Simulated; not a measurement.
Energy, volume and coordination in Si₃B₅

These are results of DFT PBE, scalar-relativistic, plane waves, PAW, not measurements. All cells share a 420 eV cutoff and Γ-centred k meshes spaced about 0.3 Å⁻¹ or finer (0.25 for metals, 2π included). No spin polarisation.

Temperature and zero-point effects are left out. Rows are sorted by volume; energies count from the lowest form computed. Coordination counts B atoms around Si (those within 1.25 times the shortest such distance or 1.15 times the sum of covalent radii, 1.27 where that leaves under three; a plus sign parts nearer from farther groups; the shortest distance is added where it exceeds 1.18 times the sum of covalent radii; a slash parts the counts of unlike sites).

```csv
row,form,source,atoms,coordination,V (Å³/atom),gap on mesh (eV),ΔE (meV/atom)
1,P-62m,invented,8,Si 10,8.9,0,84
2,P4mm,invented,8,Si 4,10.2,0,128
3,R3m,invented,8,Si 3/3+3 from 3.3 Å,10.7,0,0
4,P-4m2,invented,8,Si 2/12+2 from 3.7 Å,11.5,0,75
5,P-43m,invented,8,Si 4,11.6,0,?
```

The cell of row 5:

```
Si B
1.0
     4.52607    0.00000    0.00000
     0.00000    4.52607    0.00000
     0.00000    0.00000    4.52607
Si B
3 5
Direct
  0.50000 0.50000 0.00000
  0.50000 0.00000 0.50000
  0.00000 0.50000 0.50000
  0.00000 0.00000 0.00000
  0.21841 0.78159 0.78159
  0.78159 0.21841 0.78159
  0.78159 0.78159 0.21841
  0.21841 0.21841 0.21841
```

**Question.** How far above the lowest form does the open row lie?

**Answer.** 10 meV/atom, which puts it above row 3 and below row 4. Counting B atoms around Si, row 5 has Si 4 and the lowest form (row 3) has Si 3/3+3 from 3.3 Å. Row 5 holds B–B units of three or more atoms (shortest 1.71 Å); the lowest form (row 3) holds Si–Si pairs (shortest 2.37 Å) and B–B nets (shortest 1.67 Å).

An observed structure of this formula, if there is one, may be missing.

For metals, differences of a few meV/atom aren't resolved. Even the lowest of the cells shown lies +0.49 eV/atom against the elements. Cells relaxed within their symmetry can be saddle points. Some candidate types were left out of the draw beforehand, so a known form may be missing.

The open row is an ordered zinc-blende derivative: boron fills one sublattice and shares the other with silicon, so every atom has four neighbours. Such a network needs four valence electrons per atom to fill its bonding bands, and boron brings only three. The resulting holes make it a metal, consistent with the vanishing gap.

The lowest form divides the bonding differently, with Si–Si pairs near the usual single-bond length and boron joined in nets. Delocalised bonding in such nets tolerates electron deficiency better, which probably offsets the loss of the regular tetrahedral framework, though only narrowly. Silicon's coordination alone doesn't set the order, since row 2 also has Si 4 yet lies highest. Nor does volume, as the energies rise and fall along the series.

The large positive energy against the elements fits known boron chemistry: silicon borides are typically built on linked icosahedra, which cells this small can't accommodate. The ranking therefore compares strained alternatives and doesn't support any of them as a ground state.

Timing: 10 of the runs behind this (inputs of 8 atoms; 1 unconverged or failed) lasted 3.5 to 74 s of wall time each (median 14 s), on one thread of AMD EPYC 9R45 (Zen 5). Launch command: `dft run input.yaml --threads 1 --pin off --max-ram 2560MiB --backend cpu --events-out ev --progress --plain --runs-dir out`. The hosts were shared with other jobs. The program was a development build.
